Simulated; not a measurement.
Method: DFT PBE, scalar-relativistic, plane waves, PAW. All cells share a 420 eV cutoff and Γ-centred k meshes spaced about 0.3 Å⁻¹ or finer (0.25 for metals, 2π included). Collinear spin where magnetic atoms keep a moment.

All energies are static (0 K, no zero-point motion).

Two relaxed structures of ReI4:

A. (ferromagnetic moments up to 1.6 μB)

```cif
data_structure
_symmetry_space_group_name_H-M 'Cmmm'
_symmetry_Int_Tables_number 65
_cell_length_a 9.6045
_cell_length_b 11.4197
_cell_length_c 3.9154
_cell_angle_alpha 90.000
_cell_angle_beta 90.000
_cell_angle_gamma 90.000
_cell_volume 429.45
loop_
_atom_site_label
_atom_site_type_symbol
_atom_site_symmetry_multiplicity
_atom_site_Wyckoff_symbol
_atom_site_fract_x
_atom_site_fract_y
_atom_site_fract_z
_atom_site_occupancy
Re1 Re 2 c 0.50000 0.00000 0.50000 1
I1 I 4 h 0.77872 0.00000 0.50000 1
I2 I 4 i 0.50000 0.83017 0.00000 1
```

B. (ferromagnetic moments up to 0.6 μB)

```cif
data_structure
_symmetry_space_group_name_H-M 'P-43m'
_symmetry_Int_Tables_number 215
_cell_length_a 6.6429
_cell_length_b 6.6429
_cell_length_c 6.6429
_cell_angle_alpha 90.000
_cell_angle_beta 90.000
_cell_angle_gamma 90.000
_cell_volume 293.14
loop_
_atom_site_label
_atom_site_type_symbol
_atom_site_symmetry_multiplicity
_atom_site_Wyckoff_symbol
_atom_site_fract_x
_atom_site_fract_y
_atom_site_fract_z
_atom_site_occupancy
Re1 Re 1 a 0.00000 0.00000 0.00000 1
I1 I 4 e 0.22105 0.77895 0.77895 1
```

Question: Which would you expect to be lower, and how large is the difference?

Answer: A is lower, by 156 meV/atom. A has space group Cmmm (No. 65), 42.9 Å³/atom and no gap on its mesh; B has space group P-43m (No. 215), 58.6 Å³/atom and no gap. Counting I atoms around Re (those within 1.25 times the shortest such distance or 1.15 times the sum of covalent radii), A has Re 6 and B has Re 4. Even the lower one lies +0.10 eV/atom against the reference forms of the elements (uncorrected), so neither is stable at this level. Both come from trial cells of a structure search.

No dispersion correction is applied, so the spacing and binding between layers, chains or molecules are poorly described (Cmmm, P-43m), and this can change margins and order among such cells. These runs have no spin–orbit coupling, which can matter for I and Re. The magnetic state reached may not be the lowest. Cells relaxed within their symmetry can be saddle points. Some types were kept out of the candidates beforehand, so the set may lack a known form.

Wall time of the runs, where recorded: PBE phonon run, 7.9 min on 3 threads; PBE cell relaxation (2 runs, 5 atoms), 2.3 to 20 min each on one thread. They ran on Intel Xeon Platinum 8375C (Ice Lake). Launch command of the longest: `dft run input.yaml --threads 1 --pin off --max-ram 2560MiB --backend cpu --events-out ev --progress --plain --runs-dir out`. This isn't a like-for-like benchmark. The hosts were shared with other jobs. The program was a development build.
